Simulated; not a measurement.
# TiSe (Pm-3m): a series of runs

Runs on TiSe. Level: PBE. Tasks: density of states, electric field gradients.

All numbers are computed with an electronic-structure code; they aren't measurements. Logs are shortened: lines on timing, memory, paths and dates and some standing lists are left out, and cuts for length are marked.

## 1. The crystal as given

It takes space group Pm-3m (No. 221, cubic). Conventional cell: a = 3.204 Å, b = 3.204 Å, c = 3.204 Å, α = 90.00°, β = 90.00°, γ = 90.00°. Around Ti (site symmetry m-3m) lie 8 Se at 2.77 Å. Se (site symmetry m-3m) is surrounded by 8 Ti at 2.77 Å.

The cell was built by a generator and needn't be a form met in nature.

## 2. Density of states, PBE

Contents of input.yaml:

```yaml
crystal:
  lattice:
    - [3.20359, 0.0, 0.0]
    - [0.0, 3.20359, 0.0]
    - [0.0, 0.0, 3.20359]
  atoms:
    - { symbol: Ti, position: [0.0, 0.0, 0.0] }
    - { symbol: Se, position: [0.5, 0.5, 0.5] }
kpoints:
  mp_grid: { grid: [8, 8, 8] }
scf:
  occupations: { method: fermi_dirac, width: 0.05 }
hamiltonian:
  xc: pbe
  pseudopotentials: { kind: all_electron, datasets: crystal }
output:
  forces: true
  stress: true
  eigenvalues: true
  dos: { projected: false, de: 0.1, e_range: [-10, 6] }
```

Potentials or basis: all-electron PAW datasets made for the crystal.

Command:

```
$ dft run input.yaml --threads 1 --pin off --max-ram 3072MiB --backend cpu --events-out ev --progress --plain --runs-dir out
```

Log:

```text
Warning: RAYON_NUM_THREADS=1 ignored (pool sized by the plan → 1); use --threads N
hamiltonian.pseudopotentials.datasets: crystal makes datasets for this crystal and solves the spheres of its atoms anew in each pass: cutoff 280.0 eV, the density's 1120.0 eV; for an error of 0.50 meV an atom under PBE, 1.0 meV for the cell; an energy difference from a run of another recipe may be off by several times the error for the cell, under r2SCAN by more, where some 0.1 meV an atom stays at smaller errors; Ti in spheres of 1.376 Å, 4 of its electrons in bands, 8 on its site; Se in spheres of 1.376 Å, 6 of its electrons in bands, 10 on its site; only band paths and densities of states list, in semicore columns, the levels of the semicore shells that are solved separately: 3s of Ti, 3p of Ti, 3d of Se
band count auto-derived: 11 (N_el = 10.0; filled up to band 5; 9 by the electrons, moments and atoms)
Engine: dft, aarch64-unknown-linux-gnu
Pseudopotentials: kind: all_electron
Pseudopotential: Ti, paw, valence charge 12, recommended cutoff 280 eV (normal), crystal/all_electron/pbe/scalar/gaussian/Ti, Koelling and Harmon's equation, gaussian nucleus
Pseudopotential: Se, paw, valence charge 16, recommended cutoff 280 eV (normal), crystal/all_electron/pbe/scalar/gaussian/Se, Koelling and Harmon's equation, gaussian nucleus
Functional definition: PBE
  parameter kappa = 0.804
  parameter beta = 0.06672455060314922
  exchange = pbe_x(kappa = kappa, mu = beta*pi^2/3)
  correlation = pbe_c(beta = beta)
Crystal: 2 atoms, lattice volume = 32.878 Å³
Basis set: ecut = 280 eV, 365 PW (Γ), exchange–correlation on 36×36×36 points (8 copies of the dense FFT grid, shifted against one another)
Bands: 11, of which v1, the nominal top of the filled ones, is band 5 counted from 1 (4 counted from 0)
Symmetry: 48 space group operations
Space group: Pm-3m (ITA 221), of the structure as read, at distance tolerance 3.2e-5 Å
k-points: 35 of 512
Non-local potential: Ti, projectors of the file, l = 0: 1, l = 1: 1, l = 2: 2
Non-local potential: Se, projectors of the file, l = 0: 1, l = 1: 1
PAW form: soft (Blöchl's): semilocal exchange-correlation on the pseudo side does not see the compensation charge
PAW one-centre angular grid: Ti, 590 points (default); XC on its mesh's 1951 points in the sphere
PAW one-centre angular grid: Se, 110 points (default); XC on its mesh's 1903 points in the sphere
Initial density: superposition of atomic densities (neutral atoms: chi_scale 0, normalization atom)
Initial wavefunctions: pseudopotential atomic-orbital guess
Functional: x = pbe(κ = 0.804, μ = 0.2195149727645171), c = pbe(β = 0.06672455060314922)
iter 1 solved again at ethr=1.25e-3 eV; its pass at ethr=1.00e-1 eV (dr2=1.25e-1 eV) is discarded
SCF iter   1: F=—  HF=-89360.689192 eV  |F-HF|=—  |Δ(HF+E_count)|=         —  Δρ=2.82e-2  dr2=1.68e-1  ethr=1.25e-3  ⟨swp⟩=3.2  Hψ=2462  notcnv=0
preconditioner: auto → none  [metal: Δε(μ)=0.091 eV  Ē_g=9.020 eV  σ=0.050 eV  W_gap=0.37  n_scr=6 (ndim 8)  ℏωp=20.5 eV  f_vac=0.000  D(μ)=0.75/eV (n_scr^D=6)  sad-step TF]
SCF iter   2: F=—  HF=-89360.686728 eV  |F-HF|=—  |Δ(HF+E_count)|=   2.46e-3  Δρ=1.46e-2  dr2=3.39e-2  ethr=1.25e-3  ⟨swp⟩=3.1  Hψ=955  notcnv=0
SCF iter   3: F=—  HF=-89360.761359 eV  |F-HF|=—  |Δ(HF+E_count)|=   7.46e-2  Δρ=2.14e-2  dr2=2.60e-1  ethr=3.39e-4  ⟨swp⟩=3.8  Hψ=1172  notcnv=0
iter 4 solved again at ethr=6.58e-6 eV; its pass at ethr=3.39e-4 eV (dr2=6.58e-4 eV) is discarded
SCF iter   4: F=—  HF=-89360.704179 eV  |F-HF|=—  |Δ(HF+E_count)|=   5.72e-2  Δρ=2.31e-3  dr2=6.62e-4  ethr=6.58e-6  ⟨swp⟩=2.5  Hψ=1884  notcnv=0
SCF iter   5: F=—  HF=-89360.704401 eV  |F-HF|=—  |Δ(HF+E_count)|=   2.22e-4  Δρ=1.33e-3  dr2=2.62e-4  ethr=6.58e-6  ⟨swp⟩=2.0  Hψ=576  notcnv=0
SCF iter   6: F=—  HF=-89360.704630 eV  |F-HF|=—  |Δ(HF+E_count)|=   2.29e-4  Δρ=2.09e-4  dr2=2.72e-5  ethr=2.62e-6  ⟨swp⟩=3.0  Hψ=673  notcnv=0
SCF iter   7: F=—  HF=-89360.704625 eV  |F-HF|=—  |Δ(HF+E_count)|=   4.99e-6  Δρ=1.07e-4  dr2=4.80e-6  ethr=2.72e-7  ⟨swp⟩=2.0  Hψ=856  notcnv=0
SCF iter   8: F=—  HF=-89360.704626 eV  |F-HF|=—  |Δ(HF+E_count)|=   8.13e-7  Δρ=1.33e-5  dr2=7.12e-8  ethr=4.80e-8  ⟨swp⟩=2.9  Hψ=614  notcnv=0
SCF iter   9: F=-89360.704626 eV  HF=-89360.704626 eV  |F-HF|=5.38e-10  |Δ(HF+E_count)|=   7.89e-8  Δρ=4.51e-6  dr2=7.22e-9  ethr=7.12e-10  ⟨swp⟩=3.3  Hψ=732  notcnv=0
SCF 1 converged in 9 iterations: F = -89360.704625 eV  dr2 = 7.22e-9
  Residual-converged pass: ⟨swp⟩=3.8  Hψ=755  notcnv=0  max |occ|·‖R‖ = 5.2e-6 eV (tolerance 5.3e-6 eV)  dr2=6.56e-9  dr2_onsite=9.20e-9  max |Δocc| = 7.9e-10
SCF converged after 9 iterations
Free energy (F): -89360.704625 eV
Harris-Foulkes:  -89360.704625 eV  (|F-HF|=5.38e-10)
Internal energy: -89360.698186 eV  (E = F + TS)
E sigma→0 (E₀):  -89360.701406 eV
Entropy (-TS):   -0.006438 eV (-3.219 meV/atom)
Past the cutoff: the bands carry plane waves up to 1.75 times it, of which those up to 1.5 times it add -0.000149 eV an atom, each by itself; the spheres take 0.000048 eV an atom off the energy for waves past 1.75 times it
By the cutoff:   a pressure is off by up to 0.005 GPa (1.2 times the spheres' own share and the shells' term, over an atom's volume, and 0.004 GPa: a bound that held against runs at twice the plane waves)
Past the cutoffs: a stress includes 0.0037 GPa for waves and charges beyond them, in addition to the slope of what the spheres take
In the spheres:  the bands' charges fall short by 5.6e-7 e at most (sound up to 1e-3), those of shells solved beside the bands by 1.8e-6 e (sound up to 5e-4)
Fermi energy:    15.959549 eV
--- Per-component energies (eV) ---
  E_band       = 102.859862
  E_kinetic    = 138.668927
  E_local      = -1500.245396  (includes V_loc(G=0)·N_el)
  E_nonlocal   = 17.578517
  E_hartree    = 856.406521
  E_xc         = -124.639731
  E_vxc        = -141.185510  (∫ρ·V_xc dr)
  E_paw        = -93413.936690  (= ΣΔE_a)
  E_vpaw       = -8032.963452  (= ΣTr[D̂ρ^β])
  E_ewald      = -3242.722554
  E_smearing   = -0.006438  (= −TS)
  E_closure    = 7908.192220  (closes the sum)
  Σ components = -89360.704625   (vs F -89360.704625, Δ=0.00e0)
  The terms above E_closure are by the made datasets' own strengths, without shells solved beside the bands.
--- Forces (eV/Å), atoms counted from 1 ---
  atom   1  Ti    -0.00000000     0.00000000     0.00000000
  atom   2  Se     0.00000000    -0.00000000     0.00000000
  max |Σ_I F_I| component: 9.04e-31 eV/Å
--- Stress (GPa, compression-positive) ---
       -0.069499       0.000000      -0.000000
        0.000000      -0.069499       0.000000
        0.000000       0.000000      -0.069499
  P = ⅓ Tr σ = -0.0695 GPa (-0.695 kbar)
  It holds what live shells' own plane waves past their cutoff add
--- Band table (eV; the first three rows and the last of 35) ---
  k-point 0: bands = ["0.0545", "14.1545", "14.1545", "14.2861", "14.2861", "14.2861", "17.2901", "17.2901", "17.2901"]
  k-point 1: bands = ["0.2212", "12.3846", "14.1308", "14.1308", "14.2589", "15.2889", "17.3167", "17.5712", "17.5712"]
  k-point 2: bands = ["0.6728", "10.3035", "13.8127", "13.8127", "14.5328", "16.2737", "17.3818", "18.2703", "18.2703"]
  k-point 34: bands = ["3.5944", "9.7234", "9.7234", "9.7234", "18.2124", "18.2124", "18.3710", "18.3710", "18.3710"]
```

It took 6.7 s on 1 thread of Arm Neoverse V1, shared host; peak memory 0.42 GiB.

Results:

| Quantity | Value |
| --- | --- |
| Free energy | -89360.7046 eV |
| Pressure | -0.1 GPa |
| Band gap on the k mesh | none (metal or under the smearing width) |

States per cell in windows of 1 eV (zero at the Fermi level; states under -8 eV left out):
```csv
from (eV),total
-8.0,0.26
-7.0,1.25
-6.0,1.17
-5.0,0.89
-4.0,0.94
-3.0,1.27
-2.0,0.58
-1.0,1.62
0.0,2.59
1.0,2.60
2.0,2.17
3.0,0.71
4.0,0.70
```

Caveat: the program warned that the printed levels may be off, so bands, gaps and densities of states are rough; the density of states is complete only up to the lowest level of the last band computed.

## 3. Electric field gradients, PBE

Edit input.yaml of step 2 so:

```diff
@@ -19,2 +19,4 @@
   eigenvalues: true
-  dos: { projected: false, de: 0.1, e_range: [-10, 6] }
+  efg: {}
+  elf: true
+  volumetric_format: npy
```

Potentials or basis: all-electron PAW datasets made for the crystal.

Command:

```
$ dft run input.yaml --threads 1 --pin off --max-ram 3072MiB --backend cpu --events-out ev --progress --plain --runs-dir out
```

Log:

```text
Warning: RAYON_NUM_THREADS=1 ignored (pool sized by the plan → 1); use --threads N
hamiltonian.pseudopotentials.datasets: crystal makes datasets for this crystal and solves the spheres of its atoms anew in each pass: cutoff 280.0 eV, the density's 1120.0 eV; for an error of 0.50 meV an atom under PBE, 1.0 meV for the cell; an energy difference from a run of another recipe may be off by several times the error for the cell, under r2SCAN by more, where some 0.1 meV an atom stays at smaller errors; Ti in spheres of 1.376 Å, 4 of its electrons in bands, 8 on its site; Se in spheres of 1.376 Å, 6 of its electrons in bands, 10 on its site; only band paths and densities of states list, in semicore columns, the levels of the semicore shells that are solved separately: 3s of Ti, 3p of Ti, 3d of Se
band count auto-derived: 11 (N_el = 10.0; filled up to band 5; 9 by the electrons, moments and atoms)
Engine: dft, aarch64-unknown-linux-gnu
Pseudopotentials: kind: all_electron
Pseudopotential: Ti, paw, valence charge 12, recommended cutoff 280 eV (normal), crystal/all_electron/pbe/scalar/gaussian/Ti, Koelling and Harmon's equation, gaussian nucleus
Pseudopotential: Se, paw, valence charge 16, recommended cutoff 280 eV (normal), crystal/all_electron/pbe/scalar/gaussian/Se, Koelling and Harmon's equation, gaussian nucleus
Functional definition: PBE
  parameter kappa = 0.804
  parameter beta = 0.06672455060314922
  exchange = pbe_x(kappa = kappa, mu = beta*pi^2/3)
  correlation = pbe_c(beta = beta)
Crystal: 2 atoms, lattice volume = 32.878 Å³
Basis set: ecut = 280 eV, 365 PW (Γ), exchange–correlation on 36×36×36 points (8 copies of the dense FFT grid, shifted against one another)
Bands: 11, of which v1, the nominal top of the filled ones, is band 5 counted from 1 (4 counted from 0)
Symmetry: 48 space group operations
Space group: Pm-3m (ITA 221), of the structure as read, at distance tolerance 3.2e-5 Å
k-points: 35 of 512
Non-local potential: Ti, projectors of the file, l = 0: 1, l = 1: 1, l = 2: 2
Non-local potential: Se, projectors of the file, l = 0: 1, l = 1: 1
PAW form: soft (Blöchl's): semilocal exchange-correlation on the pseudo side does not see the compensation charge
PAW one-centre angular grid: Ti, 590 points (default); XC on its mesh's 1951 points in the sphere
PAW one-centre angular grid: Se, 110 points (default); XC on its mesh's 1903 points in the sphere
Initial density: superposition of atomic densities (neutral atoms: chi_scale 0, normalization atom)
Initial wavefunctions: pseudopotential atomic-orbital guess
Functional: x = pbe(κ = 0.804, μ = 0.2195149727645171), c = pbe(β = 0.06672455060314922)
iter 1 solved again at ethr=1.25e-3 eV; its pass at ethr=1.00e-1 eV (dr2=1.25e-1 eV) is discarded
SCF iter   1: F=—  HF=-89360.689192 eV  |F-HF|=—  |Δ(HF+E_count)|=         —  Δρ=2.82e-2  dr2=1.68e-1  ethr=1.25e-3  ⟨swp⟩=3.2  Hψ=2462  notcnv=0
preconditioner: auto → none  [metal: Δε(μ)=0.091 eV  Ē_g=9.020 eV  σ=0.050 eV  W_gap=0.37  n_scr=6 (ndim 8)  ℏωp=20.5 eV  f_vac=0.000  D(μ)=0.75/eV (n_scr^D=6)  sad-step TF]
SCF iter   2: F=—  HF=-89360.686728 eV  |F-HF|=—  |Δ(HF+E_count)|=   2.46e-3  Δρ=1.46e-2  dr2=3.39e-2  ethr=1.25e-3  ⟨swp⟩=3.1  Hψ=955  notcnv=0
SCF iter   3: F=—  HF=-89360.761359 eV  |F-HF|=—  |Δ(HF+E_count)|=   7.46e-2  Δρ=2.14e-2  dr2=2.60e-1  ethr=3.39e-4  ⟨swp⟩=3.8  Hψ=1172  notcnv=0
iter 4 solved again at ethr=6.58e-6 eV; its pass at ethr=3.39e-4 eV (dr2=6.58e-4 eV) is discarded
SCF iter   4: F=—  HF=-89360.704179 eV  |F-HF|=—  |Δ(HF+E_count)|=   5.72e-2  Δρ=2.31e-3  dr2=6.62e-4  ethr=6.58e-6  ⟨swp⟩=2.5  Hψ=1884  notcnv=0
SCF iter   5: F=—  HF=-89360.704401 eV  |F-HF|=—  |Δ(HF+E_count)|=   2.22e-4  Δρ=1.33e-3  dr2=2.62e-4  ethr=6.58e-6  ⟨swp⟩=2.0  Hψ=576  notcnv=0
SCF iter   6: F=—  HF=-89360.704630 eV  |F-HF|=—  |Δ(HF+E_count)|=   2.29e-4  Δρ=2.09e-4  dr2=2.72e-5  ethr=2.62e-6  ⟨swp⟩=3.0  Hψ=673  notcnv=0
SCF iter   7: F=—  HF=-89360.704625 eV  |F-HF|=—  |Δ(HF+E_count)|=   4.99e-6  Δρ=1.07e-4  dr2=4.80e-6  ethr=2.72e-7  ⟨swp⟩=2.0  Hψ=856  notcnv=0
SCF iter   8: F=—  HF=-89360.704626 eV  |F-HF|=—  |Δ(HF+E_count)|=   8.13e-7  Δρ=1.33e-5  dr2=7.12e-8  ethr=4.80e-8  ⟨swp⟩=2.9  Hψ=614  notcnv=0
SCF iter   9: F=-89360.704626 eV  HF=-89360.704626 eV  |F-HF|=5.38e-10  |Δ(HF+E_count)|=   7.89e-8  Δρ=4.51e-6  dr2=7.22e-9  ethr=7.12e-10  ⟨swp⟩=3.3  Hψ=732  notcnv=0
SCF 1 converged in 9 iterations: F = -89360.704625 eV  dr2 = 7.22e-9
  Residual-converged pass: ⟨swp⟩=3.8  Hψ=755  notcnv=0  max |occ|·‖R‖ = 5.2e-6 eV (tolerance 5.3e-6 eV)  dr2=6.56e-9  dr2_onsite=9.20e-9  max |Δocc| = 7.9e-10
SCF converged after 9 iterations
Free energy (F): -89360.704625 eV
Harris-Foulkes:  -89360.704625 eV  (|F-HF|=5.38e-10)
Internal energy: -89360.698186 eV  (E = F + TS)
E sigma→0 (E₀):  -89360.701406 eV
Entropy (-TS):   -0.006438 eV (-3.219 meV/atom)
Past the cutoff: the bands carry plane waves up to 1.75 times it, of which those up to 1.5 times it add -0.000149 eV an atom, each by itself; the spheres take 0.000048 eV an atom off the energy for waves past 1.75 times it
By the cutoff:   a pressure is off by up to 0.005 GPa (1.2 times the spheres' own share and the shells' term, over an atom's volume, and 0.004 GPa: a bound that held against runs at twice the plane waves)
Past the cutoffs: a stress includes 0.0037 GPa for waves and charges beyond them, in addition to the slope of what the spheres take
In the spheres:  the bands' charges fall short by 5.6e-7 e at most (sound up to 1e-3), those of shells solved beside the bands by 1.8e-6 e (sound up to 5e-4)
Fermi energy:    15.959549 eV
--- Per-component energies (eV) ---
  E_band       = 102.859862
  E_kinetic    = 138.668927
  E_local      = -1500.245396  (includes V_loc(G=0)·N_el)
  E_nonlocal   = 17.578517
  E_hartree    = 856.406521
  E_xc         = -124.639731
  E_vxc        = -141.185510  (∫ρ·V_xc dr)
  E_paw        = -93413.936690  (= ΣΔE_a)
  E_vpaw       = -8032.963452  (= ΣTr[D̂ρ^β])
  E_ewald      = -3242.722554
  E_smearing   = -0.006438  (= −TS)
  E_closure    = 7908.192220  (closes the sum)
  Σ components = -89360.704625   (vs F -89360.704625, Δ=0.00e0)
  The terms above E_closure are by the made datasets' own strengths, without shells solved beside the bands.
--- Forces (eV/Å), atoms counted from 1 ---
  atom   1  Ti    -0.00000000     0.00000000     0.00000000
  atom   2  Se     0.00000000    -0.00000000     0.00000000
  max |Σ_I F_I| component: 9.04e-31 eV/Å
--- Stress (GPa, compression-positive) ---
       -0.069499       0.000000      -0.000000
        0.000000      -0.069499       0.000000
        0.000000       0.000000      -0.069499
  P = ⅓ Tr σ = -0.0695 GPa (-0.695 kbar)
  It holds what live shells' own plane waves past their cutoff add
--- PAW observables at the nuclei: V_zz in 10²¹ V/m², potentials from the cell's mean, atoms counted from 1 ---
  atom   1  Ti V_zz =    +0.000000   η = 0.0000   by run symmetry: forbidden
            electrostatic potential = -2532.363511 V   contact ρ = 56827.133942 e/Å³
  atom   2  Se V_zz =    +0.000000   η = 0.0000   by run symmetry: forbidden
            electrostatic potential = -4715.747715 V   contact ρ = 262948.960217 e/Å³
--- Band table (eV; the first three rows and the last of 35) ---
  k-point 0: bands = ["0.0545", "14.1545", "14.1545", "14.2861", "14.2861", "14.2861", "17.2901", "17.2901", "17.2901"]
  k-point 1: bands = ["0.2212", "12.3846", "14.1308", "14.1308", "14.2589", "15.2889", "17.3167", "17.5712", "17.5712"]
  k-point 2: bands = ["0.6728", "10.3035", "13.8127", "13.8127", "14.5328", "16.2737", "17.3818", "18.2703", "18.2703"]
  k-point 34: bands = ["3.5944", "9.7234", "9.7234", "9.7234", "18.2124", "18.2124", "18.3710", "18.3710", "18.3710"]
```

Run time: 5.6 s. Hardware: 1 thread of Arm Neoverse V1, shared host; peak memory 0.43 GiB.

What came out:

| Property | Result |
| --- | --- |
| Free energy | -89360.7046 eV |
| Pressure | -0.1 GPa |
| Band gap on the k mesh | none (metal or under the smearing width) |

Levels at points of the mesh, in eV from the Fermi level:
| k point | band 2 | band 3 | band 4 | band 5 | band 6 | band 7 | band 8 | band 9 |
| --- | --- | --- | --- | --- | --- | --- | --- | --- |
| (0.00, 0.00, 0.00) | -1.81 | -1.81 | -1.67 | -1.67 | -1.67 | 1.33 | 1.33 | 1.33 |
| (0.00, 0.00, -0.50) | -7.94 | -2.52 | -2.52 | -0.97 | 1.52 | 2.03 | 3.58 | 3.58 |
| (0.00, -0.50, -0.50) | -5.97 | -5.97 | -1.86 | -0.05 | 0.27 | 0.27 | 0.96 | 2.19 |
| (-0.50, -0.50, -0.50) | -6.24 | -6.24 | -6.24 | 2.25 | 2.25 | 2.41 | 2.41 | 2.41 |
